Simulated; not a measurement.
**BBr3 (element-swapped structure): how the settings move a single-point run**

Question: which choices in the input matter for BBr3 (element-swapped structure)?

Computed with an electronic-structure code (reference: DFT r2SCAN, plane waves, PAW, scalar-relativistic, no spin polarisation, unless a step's input says otherwise).

## Step 1: The starting structure

It takes space group C2/m (No. 12, monoclinic). Conventional cell: a = 6.427 Å, b = 11.084 Å, c = 7.274 Å, α = 90.00°, β = 108.49°, γ = 90.00°. Around Br (site symmetry m) lie 1 B at 2.12 Å. Around Br (site symmetry 1) lie 1 B at 2.11 Å. B (site symmetry m) is surrounded by 3 Br at 2.11 to 2.12 Å and 1 B at 2.24 Å.

Coordinates:

```cif
data_structure
_symmetry_space_group_name_H-M 'P 1'
_symmetry_Int_Tables_number 1
_cell_length_a 6.4061
_cell_length_b 6.4061
_cell_length_c 7.2740
_cell_angle_alpha 80.847
_cell_angle_beta 80.847
_cell_angle_gamma 119.785
_cell_volume 245.71
loop_
_atom_site_label
_atom_site_type_symbol
_atom_site_fract_x
_atom_site_fract_y
_atom_site_fract_z
_atom_site_occupancy
Br1 Br 0.74160 0.74160 0.74280 1
Br2 Br 0.25840 0.25840 0.25720 1
Br3 Br 0.42083 0.10837 0.77010 1
Br4 Br 0.89163 0.57917 0.22990 1
Br5 Br 0.57917 0.89163 0.22990 1
Br6 Br 0.10837 0.42083 0.77010 1
B1 B 0.45230 0.45230 0.66220 1
B2 B 0.54770 0.54770 0.33780 1
```

## Step 2: Baseline

input.yaml reads:

```yaml
crystal:
  lattice:
    - [3.213459, 5.541808, 0.0]
    - [3.213459, -5.541808, 0.0]
    - [2.306625, 0.0, -6.898586]
  atoms:
    - { symbol: Br, position: [0.7416, 0.7416, 0.7428] }
    - { symbol: Br, position: [0.2584, 0.2584, 0.2572] }
    - { symbol: Br, position: [0.42083, 0.10837, 0.7701] }
    - { symbol: Br, position: [0.89163, 0.57917, 0.2299] }
    - { symbol: Br, position: [0.57917, 0.89163, 0.2299] }
    - { symbol: Br, position: [0.10837, 0.42083, 0.7701] }
    - { symbol: B, position: [0.4523, 0.4523, 0.6622] }
    - { symbol: B, position: [0.5477, 0.5477, 0.3378] }
  symmetry: { tolerance: 0.0003 }
kpoints:
  mp_grid: { grid: [4, 4, 3], shift: [0, 0, 0] }
magnetization:
  spin_polarized: false
scf:
  occupations: { method: fermi_dirac }
hamiltonian:
  pseudopotentials: { kind: paw }
  xc: r2scan
basis:
  ecutwfc: 500
output:
  forces: true
  stress: true
  eigenvalues: true
```

Started as:

```console
$ dft run input.yaml --threads 1 --pin off --max-ram 2560MiB --backend cpu --events-out ev --progress --plain --runs-dir out
```

The log of the run, cut to the lines that bear on the results:

```text
Warning: RAYON_NUM_THREADS=1 ignored (pool sized by the plan → 1); use --threads N
[...]
Pseudopotentials: kind: paw
Pseudopotential: Br, paw, valence charge 7, recommended cutoff 500 eV (meta_gga), Br.paw
Pseudopotential: B, paw, valence charge 3, recommended cutoff 500 eV (meta_gga), B.paw
Functional definition: r2SCAN
[...]
Crystal: 8 atoms, lattice volume = 245.705 Å³
Basis set: ecut = 500 eV, 6229 PW (Γ), exchange–correlation on 192×192×216 points (64 copies of the dense FFT grid, shifted against one another)
Bands: 32, of which v1, the nominal top of the filled ones, is band 24 counted from 1 (23 counted from 0)
Symmetry: 4 space group operations
Space group: C2/m (ITA 12), of the structure as read, at distance tolerance 1.9e-3 Å
k-points: 17 of 48
[...]
SCF iter   1: F=—  HF=-17071.493231 eV  |F-HF|=—  |Δ(HF+E_count)|=         —  Δρ=1.25e-2  dr2=9.00e-1  dr2_τ=6.97e-2  ethr=1.77e-3  ⟨swp⟩=6.4  Hψ=2619  notcnv=0  defer=18
[...]
SCF iter   8: F=-17071.372635 eV  HF=-17071.372635 eV  |F-HF|=1.53e-8  |Δ(HF+E_count)|=   2.28e-7  Δρ=2.90e-6  dr2=2.14e-8  dr2_τ=8.98e-10  ethr=2.08e-10  ⟨swp⟩=12.3  Hψ=3198  notcnv=0
[...]
SCF converged after 8 iterations
Free energy (F): -17071.372635 eV
[...]
E sigma→0 (E₀):  -17071.296422 eV
Entropy (-TS):   -0.152425 eV (-19.053 meV/atom)
Fermi energy:    0.537644 eV
[...]
--- Forces (eV/Å), atoms counted from 1 ---
  atom   1  Br    -1.89624003     0.00000000     0.94290840
  atom   2  Br     1.89624003    -0.00000000    -0.94290840
  atom   3  Br     0.82547228    -1.55302508     1.10418417
  atom   4  Br    -0.82547228    -1.55302508    -1.10418417
  atom   5  Br    -0.82547228     1.55302508    -1.10418417
  atom   6  Br     0.82547228     1.55302508     1.10418417
  atom   7  B      0.18778481    -0.00000000    -2.37901695
  atom   8  B     -0.18778481     0.00000000     2.37901695
[...]
--- Stress (GPa, compression-positive) ---
       -6.745589      -0.000000      -0.153798
       -0.000000      -6.531432      -0.000000
       -0.153798      -0.000000      -4.186077
  P = ⅓ Tr σ = -5.8210 GPa (-58.210 kbar)
--- Band table (eV; the first three rows and the last of 17) ---
[...]
```

Wall time 11 s (1 thread of Intel Xeon 6975P-C (Granite Rapids), shared host); peak memory 1 GiB.

## Step 3: Changing settings: starting moments, spin_polarized true, dr2_threshold 1.0e-09, ecutwfc 400 eV

input.yaml reads:

```yaml
crystal:
  lattice:
    - [3.213459, 5.541808, 0.0]
    - [3.213459, -5.541808, 0.0]
    - [2.306625, 0.0, -6.898586]
  atoms:
    - { symbol: Br, position: [0.7416, 0.7416, 0.7428], spin: 0.2 }
    - { symbol: Br, position: [0.2584, 0.2584, 0.2572], spin: 0.2 }
    - { symbol: Br, position: [0.42083, 0.10837, 0.7701], spin: 0.2 }
    - { symbol: Br, position: [0.89163, 0.57917, 0.2299], spin: 0.2 }
    - { symbol: Br, position: [0.57917, 0.89163, 0.2299], spin: 0.2 }
    - { symbol: Br, position: [0.10837, 0.42083, 0.7701], spin: 0.2 }
    - { symbol: B, position: [0.4523, 0.4523, 0.6622], spin: 0.2 }
    - { symbol: B, position: [0.5477, 0.5477, 0.3378], spin: 0.2 }
  symmetry: { tolerance: 0.0003 }
kpoints:
  mp_grid: { grid: [4, 4, 3], shift: [0, 0, 0] }
magnetization:
  spin_polarized: true
scf:
  occupations: { method: fermi_dirac }
  convergence: { dr2_threshold: 1.0e-09 }
hamiltonian:
  pseudopotentials: { kind: paw }
  xc: r2scan
basis:
  ecutwfc: "400 eV"
output:
  forces: true
  stress: true
  eigenvalues: true
```

Started as:

```console
$ dft run input.yaml --threads 1 --pin off --max-ram 2560MiB --backend cpu --events-out ev --progress --plain --runs-dir out
```

The log of the run, cut to the lines that bear on the results:

```text
Warning: basis.ecutwfc = 400 eV is below the records' recommended 500 eV, and the density's cutoff is lower with it unless basis.ecutrho_ratio is high enough to keep the records' density cutoff: compare with a run at a higher cutoff
Warning: output.stress: scf.convergence.dr2_threshold = 1e-9 eV is looser than the 8e-10 eV advised for a printed stress (1e-10 eV for each atom of the cell: 8). What an SCF threshold leaves in a stress goes as its square root, and in the free energy as the threshold itself, and one [...]
Warning: RAYON_NUM_THREADS=1 ignored (pool sized by the plan → 1); use --threads N
[...]
[... 4 set-up lines as earlier in the session ...]
[...]
Crystal: 8 atoms, lattice volume = 245.705 Å³
Basis set: ecut = 400 eV, 4485 PW (Γ), exchange–correlation on 180×180×192 points (64 copies of the dense FFT grid, shifted against one another)
Bands: 33, of which v1, the nominal top of the filled ones, is band 24 counted from 1 (23 counted from 0)
[... 2 set-up lines as earlier in the session ...]
[...]
WARN: the starting moments were not kept: the SCF closed with an absolute magnetisation of 2.4e-5 μB, where they sum to 1.6 μB in size (8 sites). That is at most 0.1 of that sum. Measured as dr2_m measures the in/out step, that magnetisation stands 8.2e-11 eV from none, at or under the [...]
this state was not tested for a lower state beside it, because the mixer in use, unlike msr1, does not test its closes by its own steps (another_mixer; see scf.mixing.algorithm and scf.lower_state_search)
SCF converged after 25 iterations
Magnetization: 0.0000 μB (24.0000 up, 24.0000 down)
Absolute magnetization: 0.0000 μB (∫|ρ↑−ρ↓|, with the PAW one-centre terms)
Spin contamination: 0.0000 ħ² per cell (⟨S²⟩ above its minimum at these occupations)
[...]
Free energy (F): -17071.360643 eV
[...]
E sigma→0 (E₀):  -17071.284441 eV
Entropy (-TS):   -0.152403 eV (-19.050 meV/atom)
Fermi energy:    0.537820 eV
[...]
--- Forces (eV/Å), atoms counted from 1 ---
  atom   1  Br    -1.89556672     0.00000000     0.94300007
  atom   2  Br     1.89556672    -0.00000000    -0.94300007
  atom   3  Br     0.82512449    -1.55245391     1.10429054
  atom   4  Br    -0.82512449    -1.55245391    -1.10429054
  atom   5  Br    -0.82512449     1.55245391    -1.10429054
  atom   6  Br     0.82512449     1.55245391     1.10429054
  atom   7  B      0.18779981    -0.00000000    -2.37910163
  atom   8  B     -0.18779981     0.00000000     2.37910163
[...]
--- Stress (GPa, compression-positive) ---
       -6.740206      -0.000000      -0.153741
       -0.000000      -6.525978      -0.000000
       -0.153741      -0.000000      -4.183385
  P = ⅓ Tr σ = -5.8165 GPa (-58.165 kbar)
--- Band table (eV; the first three rows and the last of 34) ---
[...]
```

It took 34 s on 1 thread of Intel Xeon 6975P-C (Granite Rapids), shared host; peak memory 0.99 GiB.

Changing the spin polarisation, convergence setting and cutoff moves the energy by +1.5 meV/atom. The log warns that the cutoff is under what these potentials recommend, so the shift holds truncation error. Cost: 25 SCF cycles against 8, 34 s against 11 s.

## Step 4: Changing settings: mixing.algorithm msr1, mixing.beta 0.1, mixing.ndim 4, scf.algorithm density_mixing, xc_grid 1

Edit input.yaml of step 2 so:

```diff
@@ -21,2 +21,4 @@
   occupations: { method: fermi_dirac }
+  mixing: { algorithm: msr1, beta: 0.1, ndim: 4 }
+  algorithm: density_mixing
 hamiltonian:
@@ -26,2 +28,3 @@
   ecutwfc: 500
+  xc_grid: 1
 output:
```

Started as:

```console
$ dft run input.yaml --threads 1 --pin off --max-ram 2560MiB --backend cpu --events-out ev --progress --plain --runs-dir out
```

The log of the run, cut to the lines that bear on the results:

```text
Warning: RAYON_NUM_THREADS=1 ignored (pool sized by the plan → 1); use --threads N
[...]
[... 4 set-up lines as earlier in the session ...]
[...]
Crystal: 8 atoms, lattice volume = 245.705 Å³
Basis set: ecut = 500 eV, 6229 PW (Γ)
Bands: 32, of which v1, the nominal top of the filled ones, is band 24 counted from 1 (23 counted from 0)
[... 2 set-up lines as earlier in the session ...]
k-points: 17 of 48
[...]
SCF iter   1: F=—  HF=-17071.496498 eV  |F-HF|=—  |Δ(HF+E_count)|=         —  Δρ=1.25e-2  dr2=8.99e-1  dr2_τ=6.97e-2  ethr=1.77e-3  ⟨swp⟩=6.4  Hψ=2619  notcnv=0  defer=19
[...]
SCF iter   9: F=-17071.376413 eV  HF=-17071.376413 eV  |F-HF|=6.97e-9  |Δ(HF+E_count)|=   3.89e-8  Δρ=2.37e-6  dr2=2.54e-8  dr2_τ=7.18e-10  ethr=2.08e-10  ⟨swp⟩=11.6  Hψ=3097  notcnv=0
[...]
SCF converged after 9 iterations
Free energy (F): -17071.376413 eV
[...]
E sigma→0 (E₀):  -17071.300268 eV
Entropy (-TS):   -0.152289 eV (-19.036 meV/atom)
Fermi energy:    0.537971 eV
[...]
--- Forces (eV/Å), atoms counted from 1 ---
  atom   1  Br    -1.88968287     0.00000000     0.93376683
  atom   2  Br     1.88968287    -0.00000000    -0.93376683
  atom   3  Br     0.79060576    -1.55210522     1.11902918
  atom   4  Br    -0.79060576    -1.55210522    -1.11902918
  atom   5  Br    -0.79060576     1.55210522    -1.11902918
  atom   6  Br     0.79060576     1.55210522     1.11902918
  atom   7  B      0.19322237    -0.00000000    -2.36823134
  atom   8  B     -0.19322237     0.00000000     2.36823134
[...]
--- Stress (GPa, compression-positive) ---
       -6.740799      -0.000000      -0.155752
       -0.000000      -6.534126      -0.000000
       -0.155752      -0.000000      -4.160675
  P = ⅓ Tr σ = -5.8119 GPa (-58.119 kbar)
--- Band table (eV; the first three rows and the last of 17) ---
[...]
```

It took 8.4 s on 1 thread of Intel Xeon 6975P-C (Granite Rapids), shared host; peak memory 0.57 GiB.

Changing the mixing, solver and numerical grids hardly moves the energy: -0.5 meV/atom.

## Step 5: The same system, input altered

Edit input.yaml of step 2 so:

```diff
@@ -16,3 +16,3 @@
 kpoints:
-  mp_grid: { grid: [4, 4, 3], shift: [0, 0, 0] }
+  mp_grid: { grid: [2, 2, 2], shift: [0, 0, 0] }
 magnetization:
@@ -20,3 +20,4 @@
 scf:
-  occupations: { method: fermi_dirac }
+  occupations: { method: methfessel_paxton, width: 0.2 }
+  convergence: { dr2_threshold: 0.0001 }
 hamiltonian:
```

Started as:

```console
$ dft run input.yaml --threads 1 --pin off --max-ram 2560MiB --backend cpu --events-out ev --progress --plain --runs-dir out
```

The log of the run, cut to the lines that bear on the results:

```text
Warning: scf.convergence.dr2_threshold = 1e-4 eV is looser than this run's default, which is 1e-7 eV or tighter. The error in the forces grows as the threshold's square root, so leave the key out unless less accurate forces are enough
Warning: output.stress: scf.convergence.dr2_threshold = 1e-4 eV is looser than the 8e-10 eV advised for a printed stress (1e-10 eV for each atom of the cell: 8). What an SCF threshold leaves in a stress goes as its square root, and in the free energy as the threshold itself, and one [...]
Warning: RAYON_NUM_THREADS=1 ignored (pool sized by the plan → 1); use --threads N
[...]
[... 4 set-up lines as earlier in the session ...]
[...]
Crystal: 8 atoms, lattice volume = 245.705 Å³
Basis set: ecut = 500 eV, 6229 PW (Γ), exchange–correlation on 192×192×216 points (64 copies of the dense FFT grid, shifted against one another)
Bands: 32, of which v1, the nominal top of the filled ones, is band 24 counted from 1 (23 counted from 0)
[...]
Free energy (F): -17071.292182 eV
[...]
E sigma→0 (E₀):  -17071.298802 eV
Entropy (-TS):   0.026481 eV (3.310 meV/atom)
Fermi energy:    0.428896 eV
Step filling:    the computed levels leave a gap of 0.0386 eV = 0.2 smearing widths at the electron count; against every level under it full and every level over it empty, smearing changes F+E_penalty+E_count by +11.525 meV and its σ→0 estimate by +4.905 meV
[...]
--- Forces (eV/Å), atoms counted from 1 ---
  atom   1  Br    -1.90430665     0.00000000     0.99133451
  atom   2  Br     1.90430665    -0.00000000    -0.99133451
  atom   3  Br     0.82669203    -1.55080016     1.11466865
  atom   4  Br    -0.82669203    -1.55080016    -1.11466865
  atom   5  Br    -0.82669203     1.55080016    -1.11466865
  atom   6  Br     0.82669203     1.55080016     1.11466865
  atom   7  B      0.23529524    -0.00000000    -2.48105702
  atom   8  B     -0.23529524     0.00000000     2.48105702
[...]
--- Stress (GPa, compression-positive) ---
       -6.656317      -0.000000      -0.260581
       -0.000000      -6.796314      -0.000000
       -0.260574      -0.000000      -4.236482
  P = ⅓ Tr σ = -5.8964 GPa (-58.964 kbar)
--- Band table (eV; the first three rows and the last of 6) ---
[...]
```

Run time: 6 s. Hardware: 1 thread of Intel Xeon 6975P-C (Granite Rapids), shared host; peak memory 0.99 GiB.

## Step 6: Checking the result

This run ends as converged, with warnings (force scf threshold loose, stress scf threshold loose). Its log warns: «scf.convergence.dr2_threshold = 1e-4 eV is looser than this run's default, which is 1e-7 eV or tighter. The error in the forces grows as the threshold's square root ...»

The suspect setting: scf.convergence.dr2_threshold is 0.0001. The tolerance lets an unconverged density pass as converged.

The way back: delete scf.convergence.dr2_threshold (the default then holds).

Changing the k-point mesh, smearing and convergence setting moves the energy by -0.3 meV/atom (σ→0 values), and the largest force goes from 2.39 to 2.49 eV/Å. More than one kind of setting changed, and this run alone doesn't tell their shares apart. Cost: 6 SCF cycles against 8, 6 s against 11 s.

## Step 7: The same system, input altered

Edit input.yaml of step 2 so:

```diff
@@ -16,3 +16,3 @@
 kpoints:
-  mp_grid: { grid: [4, 4, 3], shift: [0, 0, 0] }
+  mp_grid: { grid: [4, 3, 4], shift: [0, 0, 0] }
 magnetization:
@@ -21,2 +21,3 @@
   occupations: { method: fermi_dirac }
+  max_iter: 60
 hamiltonian:
```

Started as:

```console
$ dft run input.yaml --threads 1 --pin off --max-ram 2560MiB --backend cpu --events-out ev --progress --plain --runs-dir out
```

The log of the run, cut to the lines that bear on the results:

```text
Warning: crystal.symmetry: narrowed to the stabiliser of the k-point mesh — unitary ops 4 → 2; excluded 2 operations that carry a point of the 4×3×4 mesh (shift [0, 0, 0]) off the mesh (the run samples exactly the mesh kpoints.mp_grid names, as under crystal.symmetry.detect: false, and [...]
Warning: RAYON_NUM_THREADS=1 ignored (pool sized by the plan → 1); use --threads N
[...]
[... 4 set-up lines as earlier in the session ...]
[...]
Crystal: 8 atoms, lattice volume = 245.705 Å³
Basis set: ecut = 500 eV, 6229 PW (Γ), exchange–correlation on 192×192×216 points (64 copies of the dense FFT grid, shifted against one another)
Bands: 32, of which v1, the nominal top of the filled ones, is band 24 counted from 1 (23 counted from 0)
Symmetry: 2 space group operations
k-points: 26 of 48
[...]
SCF iter   1: F=—  HF=-17071.494947 eV  |F-HF|=—  |Δ(HF+E_count)|=         —  Δρ=1.25e-2  dr2=9.02e-1  dr2_τ=6.97e-2  ethr=1.77e-3  ⟨swp⟩=6.3  Hψ=3992  notcnv=0  defer=24
[...]
SCF iter   8: F=-17071.372543 eV  HF=-17071.372543 eV  |F-HF|=2.84e-8  |Δ(HF+E_count)|=   1.77e-7  Δρ=3.72e-6  dr2=3.54e-8  dr2_τ=9.46e-10  ethr=2.08e-10  ⟨swp⟩=12.4  Hψ=4852  notcnv=0
[...]
SCF converged after 8 iterations
Free energy (F): -17071.372543 eV
[...]
E sigma→0 (E₀):  -17071.295711 eV
Entropy (-TS):   -0.153664 eV (-19.208 meV/atom)
Fermi energy:    0.544630 eV
[...]
--- Forces (eV/Å), atoms counted from 1 ---
  atom   1  Br    -1.89203880     0.00032328     0.94601565
  atom   2  Br     1.89203880    -0.00032328    -0.94601565
  atom   3  Br     0.82340022    -1.55140593     1.10896671
  atom   4  Br    -0.82352458    -1.55159186    -1.10745374
  atom   5  Br    -0.82340022     1.55140593    -1.10896671
  atom   6  Br     0.82352458     1.55159186     1.10745374
  atom   7  B      0.18634339    -0.00077641    -2.39114485
  atom   8  B     -0.18634339     0.00077641     2.39114485
[...]
--- Stress (GPa, compression-positive) ---
       -6.740930       0.005353      -0.151981
        0.005353      -6.522860       0.003170
       -0.151981       0.003170      -4.193200
  P = ⅓ Tr σ = -5.8190 GPa (-58.190 kbar)
--- Band table (eV; the first three rows and the last of 26) ---
[...]
```

Wall time 15 s (1 thread of Intel Xeon 6975P-C (Granite Rapids), shared host); peak memory 1.1 GiB.

## Step 8: Can this result be trusted?

The program finished normally, with warnings (symmetry narrowed by mesh). Its log warns: «crystal.symmetry: narrowed to the stabiliser of the k-point mesh — unitary ops 4 → 2; excluded 2 operations that carry a point of the 4×3×4 mesh (shift [0, 0 ...»

In the input, kpoints.mp_grid.grid is [4, 3, 4]. What could go wrong: uneven k-mesh. No harm here: the energy lies within 1 meV an atom of the sound run's.

To undo it: set kpoints.mp_grid.grid to [4, 4, 3].

Changing the k-point mesh hardly moves the energy: 0.0 meV/atom.

## Step 9: Side by side

```
                                                                                                         run     ending        energy change  pressure (GPa)  gap (eV)  force (eV/Å)  cycles   time
                                                                                                   reference  converged                    0            -5.8      0.00          2.39       8   11 s
                             1: starting moments, spin_polarized true, dr2_threshold 1.0e-09, ecutwfc 400 eV  converged        +1.5 meV/atom            -5.8      0.00          2.39      25   34 s
           2: mixing.algorithm msr1, mixing.beta 0.1, mixing.ndim 4, scf.algorithm density_mixing, xc_grid 1  converged        -0.5 meV/atom            -5.8      0.00          2.38       9  8.4 s
3: mp_grid.grid [2, 2, 2], occupations.method methfessel_paxton, occupations.width 0.2, dr2_threshold 0.0001  converged  -0.3 meV/atom (σ→0)            -5.9      0.00          2.49       6    6 s
                                                                                   4: mp_grid.grid [4, 3, 4]  converged         0.0 meV/atom            -5.8      0.00          2.40       8   15 s
```

Residual by cycle in the longest SCF loop of each run; runs are numbered as in the table. The quantity is the density residual dr2, in eV.

```
cycle  reference    run 1    run 2   run 3   run 4
    1        0.9     1.77    0.899   0.981   0.902
    3     0.0767    0.108  0.00391  0.0165  0.0754
    5     9.7e-5   0.0113   4.8e-4  5.2e-4  7.4e-5
    8     2.1e-8   8.7e-4   3.5e-7       -  3.5e-8
   10          -   2.2e-4        -       -       -
   12          -   1.3e-5        -       -       -
   14          -   5.1e-7        -       -       -
   16          -   9.9e-8        -       -       -
   18          -   9.4e-9        -       -       -
   21          -   2.1e-9        -       -       -
   23          -  2.6e-10        -       -       -
   25          -  1.8e-11        -       -       -
```

**Reading.** Run 1 ran under the cutoff that the potentials recommend, as the log warns, so basis error is mixed into its values. Of the variants the dearest is «starting moments, spin_polarized true, dr2_threshold 1.0e-09, ecutwfc 400 eV» (34 s), the cheapest «mp_grid.grid [2, 2, 2], occupations.method methfessel_paxton, occupations.width 0.2, dr2_threshold 0.0001» (6 s), on a shared host.

Caveats on the reference run: the cell is far from equilibrium (-6 GPa, forces up to 2.4 eV/Å), so its values aren't those of the relaxed material; the structure is made up and not relaxed.
